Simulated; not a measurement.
**Trial structures and their relaxed properties**

Method: DFT r2SCAN, scalar-relativistic, plane waves, PAW. Settings: cutoff 500 eV, Γ-centred meshes no coarser than 0.19 Å⁻¹ for metals and 0.3 Å⁻¹ for insulators (2π included), Gaussian smearing.

Each formula was placed on the sites of the named type and relaxed at zero pressure without lowering the symmetry. No run is spin-polarised. The smearing is 0.1 eV for metals and 0.01 to 0.02 eV otherwise. The zero of energy is the elements' standard structures at the same level; no fitted shifts are applied.

For metals, differences of a few meV/atom aren't resolved. No dispersion correction is applied, so the spacing between layers, chains or molecules is poorly fixed, and with it the volume and density (Si2As3 P-3m1). Spin–orbit coupling is left out.

```tsv
formula	started on type	final group	a or a / b (Å)	c (Å)	V (Å³/atom)	E over elements (eV/atom)	gap on mesh (eV)
RbIn3	Cu3Au (L1_2)	Pm-3m	5.03	5.03	31.9	0.07	0.00
Si2As3	A-type sesquioxide	P-3m1	3.63	8.40	19.1	0.21	0.00
SiAs3	Cu3Au (L1_2)	Pm-3m	4.19	4.19	18.3	?	0.00
CuSn	litharge	?	3.07	3.87	18.3	0.32	0.00
GeBr3	anti-Li3N	P6/mmm	5.25	5.18	30.9	-0.13	0.00
HfSn3	Cu3Au (L1_2)	Pm-3m	4.57	4.57	23.8	0.15	0.00
ZrMo3	Cu3Au (L1_2)	Pm-3m	4.11	4.11	17.4	0.55	0.00
```

(1) E over elements (eV/atom) of SiAs3 on the Cu3Au (L1_2) type?

(2) final group of CuSn on the litharge type?

## Answers

(1) 0.80

(2) P4/mmm

Cost: 7 runs of about 21 core-minutes in all, on Arm Neoverse V1, Arm Neoverse V2, Intel Xeon Platinum 8259CL (Skylake/Cascade Lake) and other processors (shared hosts).